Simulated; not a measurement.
Mn$_{2}$GaN, a cell with a point defect

```
Ga Mn N
1.0
     3.99249    0.01443    0.00204
     0.01443    3.93816   -0.00308
     0.00204   -0.00308    4.02905
Ga Mn N
1 2 1
Direct
  0.01843 0.98420 0.98862
  0.47154 0.00659 0.48806
  0.51239 0.49992 0.99046
  0.51320 0.50101 0.49814
```

Single point with PBEsol, spin-orbit coupling. Cutoff 420 eV, PAW datasets, 5×5×5 (shifted by 0.5, 0, 0 steps) k mesh, fermi-dirac filling (width 0.1 eV).

Magnetic state (reached from a saved solution, and it need not be the lowest): Mn2 along (0.00, 0.00, 1.00), Mn3 along (0.00, 0.00, -1.00).

**Stress.** The pressure is -18.5 GPa (compression positive), so with the atoms held at these fractions the cell would first shrink. The principal stresses -23.7, -22.3, -9.3 GPa differ, so its shape would change too.
**Forces.** The largest is on Mn2: 0.68 eV/Å, components (0.65, -0.19, 0.06). It makes 101° with the line to a nearest neighbour, N4 at 1.96 Å.
**Charges.** Bader charges in e: Mn +0.73, Ga -0.13, N -1.33. In the mean Mn gives up most and N takes most.
**At the Fermi level.** It is a metal, with about 3.4 states/eV a cell as the mean within 0.25 eV of the Fermi level, mostly Mn d (68 %) and Ga p (18 %).

Origin: a cell with a point defect, so it need not be a known compound. Caveats: semilocal functionals often miss the gap of such magnets; the k mesh is coarse if the cell is a metal; atoms or cell far from equilibrium; the SCF threshold is loose for a stress.

Run time: the run behind this (4 atoms in its input) took 71 s of wall time on 2 threads (processor not recorded). The program was a development build.
